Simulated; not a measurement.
# The In2Se2 monolayer under a gate

Aim: charge, voltage and capacitance of the In2Se2 monolayer in a field-effect set-up.

Main program and level: unnamed code; plane-wave DFT, PBE-D3(BJ), built-in PAW.

### Step 1. The starting structure

The cell holds 4 atoms: 2 Se and 2 In. Cell: a = 4.134 Å, b = 4.134 Å, c = 41.243 Å, α = 90.0°, β = 90.0°, γ = 120.0°. Vacuum lies along c.

### Step 2. Relaxation

The starting cell is a guess, so the in-plane lattice and the atoms are relaxed first, with the slab cut off from its images along the normal.

input.yaml reads:

```yaml
crystal:
  lattice:
    - [4.134, 0.0, 0.0]
    - [-2.067, 3.5801490192, 0.0]
    - [0.0, 0.0, 41.2429094638]
  atoms:
    - { symbol: Se, position: [0.3333333333, 0.6666666667, 0.4376509862] }
    - { symbol: In, position: [0.0, 0.0, 0.4655698393] }
    - { symbol: In, position: [0.0, 0.0, 0.5344301607] }
    - { symbol: Se, position: [0.3333333333, 0.6666666667, 0.5623490138] }
  periodic: [true, true, false]
kpoints:
  mp_grid: { grid: [12, 12, 1] }
hamiltonian:
  xc: pbe
  dispersion: d3bj
scf:
  occupations: { method: fermi_dirac, width: 0.05 }
  convergence: { dr2_threshold: 1.0e-09 }
relax:
  f_tol: 0.004
  max_steps: 90
  cell: {}
output:
  write_potential: true
  write_density: true
  volumetric_format: npy
```

Launch:

```sh
> dft run input.yaml --threads 4 --pin off --max-ram 16384MiB --backend cpu --events-out ev --progress --plain --runs-dir out
```

Numbers of over 12 decimals in the logs are rounded to 6 here.

Output:

```text
Warning: relax.cell: scf.convergence.dr2_threshold = 1e-9 eV is looser than the 1.74438096847e-10 eV advised for a relaxation that steers and ends on the stress (1e-10 eV for each atom of the cell: 4, times the square of relax.cell.stress_2d_tol = 0.05 N/m over 15.1 Å (the atoms' height at the walk's start and 5 Å past either face), 3.302e-2 GPa, over a crystal's default 0.05). What an SCF threshold leaves in a stress goes as its square root, and in the free energy as the threshold itself, and one threshold admits the most on a small cell: [figures from the program's tests cut] Set scf.convergence.dr2_threshold to 1.74438096847e-10 eV or tighter. [rest of the remark cut]
Engine: dft, aarch64-unknown-linux-gnu
Pseudopotentials: kind: paw
Pseudopotential: Se, paw, valence charge 16, recommended cutoff 420 eV (normal), Se.paw
Pseudopotential: In, paw, valence charge 13, recommended cutoff 420 eV (normal), In.paw
Functional definition: PBE
  parameter kappa = 0.804
  parameter beta = 0.066725
  exchange = pbe_x(kappa = kappa, mu = beta*pi^2/3)
  correlation = pbe_c(beta = beta)
Crystal: 4 atoms, lattice volume = 610.409 Å³
Basis set: ecut = 420 eV, 11765 PW (Γ), exchange–correlation on 60×60×576 points (8 copies of the dense FFT grid, shifted against one another)
Bands: 35, of which v1, the nominal top of the filled ones, is band 29 counted from 1 (28 counted from 0)
Symmetry: 12 space group operations
Space group: P-6m2 (ITA 187), of the structure as read, at distance tolerance 8.5e-5 Å
k-points: 19 of 144 (time reversal used)
Non-local potential: Se, projectors of the file, l = 0: 2, l = 1: 2, l = 2: 3, l = 3: 1
Non-local potential: In, projectors of the file, l = 0: 2, l = 1: 2, l = 2: 2, l = 3: 2
PAW form: soft (Blöchl's): semilocal exchange-correlation on the pseudo side does not see the compensation charge
PAW one-centre angular grid: Se, 590 points (default); XC on 64 Gauss nodes
PAW one-centre angular grid: In, 590 points (default); XC on 64 Gauss nodes
Initial density: superposition of atomic densities (neutral atoms: chi_scale 0, normalization atom), corrected by the library's trained network
Initial wavefunctions: pseudopotential atomic-orbital guess
Functional: x = pbe(κ = 0.804, μ = 0.219515), c = pbe(β = 0.066725)
SCF iter   1: F=—  HF=-22136.729646 eV  |F-HF|=—  |Δ(HF+E_count)|=         —  Δρ=9.87e-4  dr2=1.17e-2  ethr=1.77e-3  ⟨swp⟩=12.7  Hψ=3900  notcnv=0
preconditioner: auto → Resta (q_TF=auto, 1.843 Å⁻¹)  ε∞=1.4  [insulator: Δε(μ)=0.933 eV  Ē_g=13.822 eV  σ=0.050 eV  W_gap=1.00  n_scr=66 (ndim 8)  ℏωp=9.3 eV  f_vac=0.786  D(μ)=0.00/eV (n_scr^D=0)  ε∞_Penn≈1.4  vacuum switching on, ρ_ref=1.4e-2 e/Å³]
SCF iter   2: F=—  HF=-22136.729576 eV  |F-HF|=—  |Δ(HF+E_count)|=   7.01e-5  Δρ=4.04e-4  dr2=4.48e-3  ethr=2.01e-5  ⟨swp⟩=3.2  Hψ=1494  notcnv=0  defer=19
SCF iter   3: F=—  HF=-22136.729001 eV  |F-HF|=—  |Δ(HF+E_count)|=   5.76e-4  Δρ=2.26e-4  dr2=4.52e-4  ethr=7.72e-6  ⟨swp⟩=3.6  Hψ=1169  notcnv=0  defer=19
SCF iter   4: F=—  HF=-22136.729239 eV  |F-HF|=—  |Δ(HF+E_count)|=   2.38e-4  Δρ=7.80e-5  dr2=4.20e-5  ethr=7.80e-7  ⟨swp⟩=2.9  Hψ=1076  notcnv=0  defer=19
SCF iter   5: F=—  HF=-22136.729287 eV  |F-HF|=—  |Δ(HF+E_count)|=   4.81e-5  Δρ=1.94e-5  dr2=2.38e-6  ethr=7.24e-8  ⟨swp⟩=3.2  Hψ=1198  notcnv=0  defer=19
SCF iter   6: F=—  HF=-22136.729365 eV  |F-HF|=—  |Δ(HF+E_count)|=   7.83e-5  Δρ=4.47e-6  dr2=1.26e-7  ethr=4.11e-9  ⟨swp⟩=3.6  Hψ=1483  notcnv=0  defer=19
SCF iter   7: F=—  HF=-22136.729366 eV  |F-HF|=—  |Δ(HF+E_count)|=   7.73e-8  Δρ=1.15e-6  dr2=7.64e-9  ethr=2.18e-10  ⟨swp⟩=2.8  Hψ=1308  notcnv=0  defer=19
SCF iter   8: F=-22136.729366 eV  HF=-22136.729366 eV  |F-HF|=7.36e-9  |Δ(HF+E_count)|=   3.00e-8  Δρ=3.35e-7  dr2=4.84e-10  ethr=1.72e-12  ⟨swp⟩=11.6  Hψ=4915  notcnv=0
SCF 1 converged in 8 iterations: F = -22136.729366 eV  dr2 = 4.84e-10
  greatest PAW one-centre occupation: 1.000 electrons in one spin orbital (limit 2), on the Se atom at site 3 (counted from 0), in its partial waves of l = 2
relax step   1: F+E_penalty+E_count = -22136.72936561 eV  Δ(F+E_penalty+E_count) = +0.000e0 eV  max|allowed force component| = 6.332e-1 eV/Å  Δτ_max = 0.0000 Å  P = -0.247 N/m  Ω = 610.409 Å³  fix = [c, alpha, beta]  reactions: c +0.000 N/m  (8 SCF iters, accepted)
Crystal: 4 atoms, lattice volume = 587.898 Å³
Basis set: ecut = 420 eV, 11489 PW (Γ), exchange–correlation on 60×60×576 points (8 copies of the dense FFT grid, shifted against one another)
Initial density: handed on by an earlier stage of this run
Initial wavefunctions: those handed on with the density
iter 1 solved again at ethr=2.43e-4 eV; its pass at ethr=3.10e-3 eV (dr2=1.41e-1 eV) is discarded
SCF iter   1: F=—  HF=-22136.698617 eV  |F-HF|=—  |Δ(HF+E_count)|=         —  Δρ=3.29e-3  dr2=1.41e-1  ethr=2.43e-4  ⟨swp⟩=2.3  Hψ=4378  notcnv=0
preconditioner: auto → Resta (q_TF=auto, 1.855 Å⁻¹)  ε∞=1.5  [insulator: Δε(μ)=1.785 eV  Ē_g=13.622 eV  σ=0.050 eV  W_gap=1.00  n_scr=66 (ndim 8)  ℏωp=9.4 eV  f_vac=0.777  D(μ)=0.00/eV (n_scr^D=0)  ε∞_Penn≈1.5  vacuum switching on, ρ_ref=1.3e-2 e/Å³]
SCF iter   2: F=—  HF=-22136.676765 eV  |F-HF|=—  |Δ(HF+E_count)|=   2.19e-2  Δρ=2.14e-3  dr2=8.24e-2  ethr=2.43e-4  ⟨swp⟩=3.9  Hψ=1135  notcnv=0
SCF iter   3: F=—  HF=-22136.663925 eV  |F-HF|=—  |Δ(HF+E_count)|=   1.28e-2  Δρ=1.09e-3  dr2=1.27e-2  ethr=1.42e-4  ⟨swp⟩=3.4  Hψ=1179  notcnv=0  defer=20
SCF iter   4: F=—  HF=-22136.661904 eV  |F-HF|=—  |Δ(HF+E_count)|=   2.02e-3  Δρ=3.41e-4  dr2=1.20e-3  ethr=2.20e-5  ⟨swp⟩=2.7  Hψ=1097  notcnv=0  defer=20
SCF iter   5: F=—  HF=-22136.661851 eV  |F-HF|=—  |Δ(HF+E_count)|=   5.34e-5  Δρ=1.05e-4  dr2=4.68e-5  ethr=2.06e-6  ⟨swp⟩=3.4  Hψ=1094  notcnv=0  defer=20
SCF iter   6: F=—  HF=-22136.661841 eV  |F-HF|=—  |Δ(HF+E_count)|=   1.01e-5  Δρ=1.76e-5  dr2=2.00e-6  ethr=8.06e-8  ⟨swp⟩=2.8  Hψ=1278  notcnv=0  defer=20
SCF iter   7: F=—  HF=-22136.661916 eV  |F-HF|=—  |Δ(HF+E_count)|=   7.54e-5  Δρ=3.90e-6  dr2=8.30e-8  ethr=3.45e-9  ⟨swp⟩=3.1  Hψ=1315  notcnv=0  defer=20
SCF iter   8: F=—  HF=-22136.661916 eV  |F-HF|=—  |Δ(HF+E_count)|=   7.17e-8  Δρ=1.02e-6  dr2=4.69e-9  ethr=1.43e-10  ⟨swp⟩=3.5  Hψ=1422  notcnv=0  defer=20
SCF iter   9: F=-22136.661916 eV  HF=-22136.661916 eV  |F-HF|=3.97e-10  |Δ(HF+E_count)|=   9.72e-9  Δρ=2.57e-7  dr2=3.91e-10  ethr=1.72e-12  ⟨swp⟩=10.6  Hψ=4563  notcnv=0
SCF 2 converged in 9 iterations: F = -22136.661916 eV  dr2 = 3.91e-10
[...]
SCF iter   3: F=—  HF=-22136.798190 eV  |F-HF|=—  |Δ(HF+E_count)|=   3.61e-3  Δρ=5.88e-4  dr2=4.47e-3  ethr=3.70e-5  ⟨swp⟩=3.1  Hψ=1151  notcnv=0
SCF iter   4: F=—  HF=-22136.797498 eV  |F-HF|=—  |Δ(HF+E_count)|=   6.92e-4  Δρ=2.59e-4  dr2=8.83e-4  ethr=7.70e-6  ⟨swp⟩=1.8  Hψ=910  notcnv=0
SCF iter   5: F=—  HF=-22136.797378 eV  |F-HF|=—  |Δ(HF+E_count)|=   1.20e-4  Δρ=6.85e-5  dr2=2.70e-5  ethr=1.52e-6  ⟨swp⟩=2.6  Hψ=915  notcnv=0
SCF iter   6: F=—  HF=-22136.797388 eV  |F-HF|=—  |Δ(HF+E_count)|=   1.07e-5  Δρ=1.25e-5  dr2=7.22e-7  ethr=4.65e-8  ⟨swp⟩=2.9  Hψ=1183  notcnv=0
SCF iter   7: F=—  HF=-22136.797463 eV  |F-HF|=—  |Δ(HF+E_count)|=   7.50e-5  Δρ=3.26e-6  dr2=1.09e-7  ethr=1.25e-9  ⟨swp⟩=3.0  Hψ=1469  notcnv=0  defer=2
SCF iter   8: F=—  HF=-22136.797463 eV  |F-HF|=—  |Δ(HF+E_count)|=   2.41e-8  Δρ=7.53e-7  dr2=4.90e-9  ethr=1.88e-10  ⟨swp⟩=3.5  Hψ=1475  notcnv=0  defer=2
SCF iter   9: F=-22136.797463 eV  HF=-22136.797463 eV  |F-HF|=1.89e-10  |Δ(HF+E_count)|=   3.71e-9  Δρ=1.85e-7  dr2=3.56e-10  ethr=1.72e-12  ⟨swp⟩=11.3  Hψ=4739  notcnv=0
SCF 3 converged in 9 iterations: F = -22136.797463 eV  dr2 = 3.56e-10
  greatest PAW one-centre occupation: 1.000 electrons in one spin orbital (limit 2), on the Se atom at site 0 (counted from 0), in its partial waves of l = 2
relax step   3: F+E_penalty+E_count = -22136.79746328 eV  Δ(F+E_penalty+E_count) = -6.810e-2 eV  max|allowed force component| = 7.437e-2 eV/Å  Δτ_max = 0.0850 Å  P = -0.908 N/m  Ω = 597.977 Å³  energy of the carried Pulay correction = +4.510e-4 eV  fix = [c, alpha, beta]  reactions: c +0.000 N/m  (9 SCF iters, accepted)
[...]
relax step   4: F+E_penalty+E_count = -22136.81005482 eV  Δ(F+E_penalty+E_count) = -1.259e-2 eV  max|allowed force component| = 8.339e-2 eV/Å  Δτ_max = 0.0357 Å  P = -0.585 N/m  Ω = 586.006 Å³  energy of the carried Pulay correction = +9.002e-4 eV  fix = [c, alpha, beta]  reactions: c +0.000 N/m  (8 SCF iters, accepted)
[...]
relax step   5: F+E_penalty+E_count = -22136.81333052 eV  Δ(F+E_penalty+E_count) = -3.276e-3 eV  max|allowed force component| = 9.874e-3 eV/Å  Δτ_max = 0.0008 Å  P = -0.026 N/m  Ω = 579.311 Å³  energy of the carried Pulay correction = +1.158e-3 eV  fix = [c, alpha, beta]  reactions: c +0.000 N/m  (7 SCF iters, accepted)
[...]
relax step   6: F+E_penalty+E_count = -22136.81334465 eV  Δ(F+E_penalty+E_count) = -1.413e-5 eV  max|allowed force component| = 3.681e-4 eV/Å  Δτ_max = 0.0004 Å  P = -0.001 N/m  Ω = 579.169 Å³  energy of the carried Pulay correction = +1.164e-3 eV  fix = [c, alpha, beta]  reactions: c +0.000 N/m  (5 SCF iters, accepted)
Basis set: ecut = 420 eV, 11369 PW (Γ), exchange–correlation on 54×54×576 points (8 copies of the dense FFT grid, shifted against one another)
Initial wavefunctions: pseudopotential atomic-orbital guess (no wavefunctions were taken with the density)
iter 1 solved again at ethr=1.87e-7 eV; its pass at ethr=3.10e-3 eV (dr2=1.08e-4 eV) is discarded
SCF iter   1: F=—  HF=-22136.812137 eV  |F-HF|=—  |Δ(HF+E_count)|=         —  Δρ=3.40e-5  dr2=1.20e-6  ethr=1.87e-7  ⟨swp⟩=5.1  Hψ=6418  notcnv=0
preconditioner: auto → Resta (q_TF=auto, 1.859 Å⁻¹)  ε∞=1.5  [insulator: Δε(μ)=1.628 eV  Ē_g=13.820 eV  σ=0.050 eV  W_gap=1.00  n_scr=66 (ndim 8)  ℏωp=9.5 eV  f_vac=0.780  D(μ)=0.00/eV (n_scr^D=0)  ε∞_Penn≈1.5  vacuum switching on, ρ_ref=1.4e-2 e/Å³]
SCF iter   2: F=—  HF=-22136.812223 eV  |F-HF|=—  |Δ(HF+E_count)|=   8.54e-5  Δρ=1.57e-5  dr2=2.57e-7  ethr=2.07e-9  ⟨swp⟩=3.0  Hψ=1505  notcnv=0
SCF iter   3: F=—  HF=-22136.812223 eV  |F-HF|=—  |Δ(HF+E_count)|=   3.04e-7  Δρ=3.71e-6  dr2=1.93e-8  ethr=4.43e-10  ⟨swp⟩=2.8  Hψ=1118  notcnv=0
SCF iter   4: F=—  HF=-22136.812223 eV  |F-HF|=—  |Δ(HF+E_count)|=   2.53e-8  Δρ=8.53e-7  dr2=2.58e-8  ethr=3.33e-11  ⟨swp⟩=3.8  Hψ=1652  notcnv=0
SCF iter   5: F=-22136.812223 eV  HF=-22136.812223 eV  |F-HF|=0.00e0  |Δ(HF+E_count)|=   4.54e-9  Δρ=2.85e-7  dr2=3.20e-10  ethr=1.72e-12  ⟨swp⟩=14.8  Hψ=5526  notcnv=0
SCF 7 converged in 5 iterations: F = -22136.812223 eV  dr2 = 3.20e-10
relax step   7: F+E_penalty+E_count = -22136.81222283 eV  Δ(F+E_penalty+E_count) = +1.122e-3 eV  max|allowed force component| = 5.867e-4 eV/Å  Δτ_max = 0.0000 Å  P = -0.003 N/m  Ω = 579.169 Å³  fix = [c, alpha, beta]  reactions: c +0.000 N/m  stress off target by 3.14e-3 N/m on what of the cell is left free  SCF on the basis re-selected at this cell (its energy is not comparable with the rows above)  (5 SCF iters)
basis re-selected at this cell: Δ(F+E_penalty+E_count) = +1.122e-3 eV, ΔP = -0.002 N/m vs the last step (what re-selecting the basis moved, of the pressure what is left beyond the Pulay correction that the steps carried, after the strain that the cell walked since its last selection, with what the two solves' SCF thresholds leave and, on support functions, any second-order correction that the steps lacked; it is no measure of the basis error at this ecutwfc). The dense FFT grid was sized anew with the basis: this SCF ran on 27×27×288 points, the steps before it on 30×30×288, so part of this shift can come from that change (see relax.cell in the input reference). [rest of the remark cut]
SCF converged after 5 iterations
Free energy (F): -22136.812223 eV
Harris-Foulkes:  -22136.812223 eV  (|F-HF|=0.00e0)
Internal energy: -22136.812223 eV  (E = F + TS)
E sigma→0 (E₀):  -22136.812223 eV
Entropy (-TS):   -0.000000 eV (-0.000 meV/atom)
Fermi energy:    -5.097821 eV
--- Per-component energies (eV) ---
  E_band       = -1634.630384
  E_kinetic    = 721.803381
  E_local      = -175180.667724  (includes V_loc(G=0)·N_el)
  E_nonlocal   = -457.048701
  E_hartree    = 86922.232836
  E_xc         = -638.186201
  E_vxc        = -393.746822  (∫ρ·V_xc dr)
  E_paw        = -12132.833160  (= ΣΔE_a)
  E_vpaw       = -169.436222  (= ΣTr[D̂ρ^β])
  E_aug_tail   = -0.001151  (compensation charges beyond the density's cutoff)
  E_ewald      = 78628.774297
  E_disp       = -0.885800  (pairwise vdW)
  E_smearing   = -0.000000  (= −TS)
  E_closure    = -0.000000  (closes the sum)
  Σ components = -22136.812223   (vs F -22136.812223, Δ=0.00e0)
--- Forces (eV/Å), atoms counted from 1 ---
  atom   1  Se    -0.00000000     0.00000000    -0.00058673
  atom   2  In     0.00000000    -0.00000000     0.00014863
  atom   3  In     0.00000000    -0.00000000    -0.00014863
  atom   4  Se    -0.00000000     0.00000000     0.00058673
  max |Σ_I F_I| component: 1.39e-17 eV/Å
--- 2D stress c σ (N/m, compression-positive) ---
       -0.003139       0.000000       0.000000
        0.000000      -0.003139       0.000000
        0.000000       0.000000       0.000000
  P = ½ c Tr σ = -0.0031 N/m
--- Band table (eV; the first three rows and the last of 19) ---
  k-point 0: bands = [... 25 lower, -6.4396, -6.3662, -6.3662, -6.0636, -4.3636, -3.1461, -0.9116, -0.9116, ... 2 higher]
  k-point 1: bands = [... 25 lower, -6.7631, -6.5257, -6.4422, -6.0153, -3.9959, -2.7634, -1.3253, -0.8432, ... 2 higher]
  k-point 2: bands = [... 25 lower, -7.3863, -6.7448, -6.6372, -5.9950, -3.4501, -2.4811, -1.5770, -0.7107, ... 2 higher]
  k-point 18: bands = [... 25 lower, -8.7210, -7.7086, -7.2513, -7.0611, -3.4189, -2.8830, -1.9463, -0.9396, ... 2 higher]
  the weakly bound empty levels are not read free of the cell's end (no_gap_told)
--- Relaxed structure (6 steps of the walk, 5 accepted, 1 SCFs on fresh bases) ---
  F+E_penalty+E_count = -22136.81222283 eV   max|allowed force component| = 5.867e-4 eV/Å   (the final SCF, on the basis selected at the relaxed cell)
  cell:  # Å, volume = 579.1687 Å³
    - [4.026823, 0, 0.0]
    - [-2.013412, 3.487331, 0.0]
    - [0.0, 0.0, 41.2429094638]
  atoms:
    - { symbol: Se, position: [0.333333, 0.666667, 0.434716] }
    - { symbol: In, position: [0, -3.700743415524895e-17, 0.466121] }
    - { symbol: In, position: [0, -3.700743415524895e-17, 0.533879] }
    - { symbol: Se, position: [0.333333, 0.666667, 0.565284] }
```

Wall time 70 s (4 threads of Arm Neoverse V1, shared host); peak memory 1 GiB.

The steps of the relaxation:

| step | energy less that of the first step (eV) | largest force component (eV/Å) | volume (Å³) |
| --- | --- | --- | --- |
| 1 | 0.0000 | 0.6332 | 610.41 |
| 2 | 0.0674 | 1.5239 | 587.90 |
| 3 | -0.0681 | 0.0744 | 597.98 |
| 4 | -0.0807 | 0.0834 | 586.01 |
| 5 | -0.0840 | 0.0099 | 579.31 |
| 6 | -0.0840 | 0.0004 | 579.17 |
| 7* | -0.0829 | 0.0006 | 579.17 |

Relaxation steps marked * repeat the geometry before them on a plane-wave basis chosen anew for their cell, so energy and pressure can jump there. Relaxation step 2 was tried and not accepted.

The run keeps the 12 symmetry operations that it works with, so distortions that break them were not tested.

| cell as run | before | after | change |
| --- | --- | --- | --- |
| a (Å) | 4.134 | 4.027 | -2.6 % |
| b (Å) | 4.134 | 4.027 | -2.6 % |

The atoms that moved most (Å, along periodic axes as changes of fractional coordinates times the final cell, across vacuum about the mean position):

| atom | dx | dy | dz | length |
| --- | --- | --- | --- | --- |
| Se1 | 0.000 | 0.000 | -0.121 | 0.121 |
| Se4 | 0.000 | 0.000 | 0.121 | 0.121 |
| In2 | 0.000 | 0.000 | 0.023 | 0.023 |
| In3 | 0.000 | 0.000 | -0.023 | 0.023 |

The relaxed structure:

```xyz
4
Lattice="4.0268 0.0000 0.0000 -2.0134 3.4873 0.0000 0.0000 0.0000 41.2429" Properties=species:S:1:pos:R:3
Se    0.0000    2.3249   17.9289
In    0.0000    0.0000   19.2242
In    0.0000    0.0000   22.0187
Se    0.0000    2.3249   23.3140
```

The lattice constant a goes from 4.134 to 4.027 Å.

[end of part 1 of 3]

[Logs are printed without paths, hosts, clocks, repeated set-up lines and the standing remarks that a program may print on its own settings, such as how far it seeks lower states.]

[Hosts, paths, dates, database ids (printed as entryN), source tags and the programs' standing remarks are cut or masked in the printed files.]

[Maps of the electrostatic potential energy from the program leave out the sawtooth potential of an applied field or a dipole correction, so their vacuum need not be flat; planar profiles and work functions include it.]
